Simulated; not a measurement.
This trial cell of Zn2SnN was written down by chemical analogy (P6_3/mmc, No. 194). Its size is a guess.

```xyz
8
Lattice="3.2800 0.0000 0.0000 -1.6400 2.8406 0.0000 0.0000 0.0000 13.8000" Properties=species:S:1:pos:R:3 pbc="T T T"
Zn    0.0000    1.8937    1.1592
Zn    1.6400    0.9469   12.6408
Zn    1.6400    0.9469    8.0592
Zn    0.0000    1.8937    5.7408
Sn    0.0000    1.8937   10.3500
Sn    1.6400    0.9469    3.4500
N     0.0000    0.0000    0.0000
N     0.0000    0.0000    6.9000
```

The calculation used DFT PBE, scalar-relativistic, plane waves, PAW. Cutoff 420 eV, Gaussian smearing, Γ-centred meshes. Cell and atoms relax first on a coarse mesh, the cell is then made exact in the group found at 0.06 to 0.08 Å, and last on a converged mesh; the steps can't lower the symmetry of their start. No spin polarisation.

A guess keeps its type if space group and coordination stay and the shape of the cell changes little (axis ratios within about 15 %, angles within 6°); the volume may change.

Problem. Will the relaxed cell still be of the starting type?

Solution. It keeps its type. The symmetry stays P6_3/mmc (No. 194). The end has the MAX phase (211) type. The volume per atom stays near 16.0 Å³. The shortest distance goes from 2.22 Å (Zn–N) to 2.13 Å (Zn–N). The ratio c/a of the conventional cell changes by a factor of 1.03. Counting neighbours within 15 % of an atom's shortest distance, the start has N 6, Sn 12, Zn 3 and the end N 6, Sn 12, Zn 3.

The last run used a 12×12×4 mesh (in the run's order of axes) for its 8-atom cell and Gaussian smearing of 0.10 eV. Symmetry constrained the relaxation, so the result can be a saddle point. Another cell of the same search, in P-4m2, lies 67 meV/atom lower, so this cell isn't the stable form at this level.

Time and hardware: 3 of the runs behind this (PBE cell relaxation; inputs of 4 to 8 atoms) took 33 to 87 s of wall time each, on one thread of Arm Neoverse V1. Launch command: `dft run input.yaml --threads 1 --pin off --max-ram 2560MiB --backend cpu --events-out ev --progress --plain --runs-dir out`. The hosts were shared with other jobs. The program was a development build.
